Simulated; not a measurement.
The cell is an ordered 6-atom cell of In3Sb2N on the zincblende lattice (I-4m2); cell and atoms were relaxed with r2SCAN. Around N lie 4 In at 2.33 Å; around In lie 2 N at 2.33 Å and 2 Sb at 2.79 Å; around Sb lie 4 In at 2.77–2.79 Å; around In lie 4 Sb at 2.77 Å.

Space group I-4m2 (No. 119). a = 4.274 Å, b = 4.274 Å, c = 17.937 Å, α = 90.00°, β = 90.00°, γ = 90.00°
```csv
atom,site,symmetry,x,y,z
N,2a,-4m2,0.0000,0.0000,0.0000
In,4f,2mm.,0.0000,0.5000,0.0524
Sb,4e,2mm.,0.5000,0.5000,0.1520
In,2d,-4m2,0.5000,0.0000,0.2500
```

The questions ask for values computed with a PAW code on this geometry. No magnetic order and no zero-point or thermal motion; the cell was built from a prototype and may be hypothetical.

Q: What gap does PBE give, and where are the band edges?

A: With PBE the bands overlap by 0.27 eV (counted from 1, band 37 peaks at Γ and band 38 bottoms out at M–S (0.90 of the way from M)): no gap.

Q: How does the gap change from PBE to PBE+SOC (8×8×8)?

A: PBE+SOC gives no gap: the lowest nominally empty band dips 0.32 eV below the top of the last filled one (its bottom at M–S (0.90 of the way from M), the top at Γ–M (0.50 of the way from Γ)), so the cell is a metal or semimetal at this level.

Q: What does r2SCAN give for the gap (8×8×8 mesh)?

A: With r2SCAN the bands overlap by 0.28 eV (counted from 1, band 37 peaks at Γ and band 38 bottoms out at M–S (0.90 of the way from M)): no gap.

Q: What do these levels agree on?

A: No level opens a gap, but no hybrid is among them, and semilocal functionals can close a real gap.

Only the levels marked +SOC include spin-orbit coupling.

Where an edge lies off the special points, it is a point of the mesh or the k point where a search put PBE's edge or least direct gap, reused for the other functionals, whose own edges may lie a little apart; PBE's own value is read along its path and can be a few hundredths of an eV high.

Cost: 5 timed runs behind this (inputs of 6 atoms) took 18 s to 2.3 min of wall time each (median 89 s), on 4 threads of Arm Neoverse V2. Among them: PBE band structure, 18 s; r2SCAN single point, 21 s; PBE relaxation, 89 s; r2SCAN relaxation, 2.3 min. Launch command: `dft run input.yaml --threads 4 --pin off --max-ram 6451MiB --backend cpu --events-out ev --progress --plain --runs-dir out`. The times give a sense of scale, and aren't a controlled comparison. The hosts were shared with other jobs. The program was a development build.
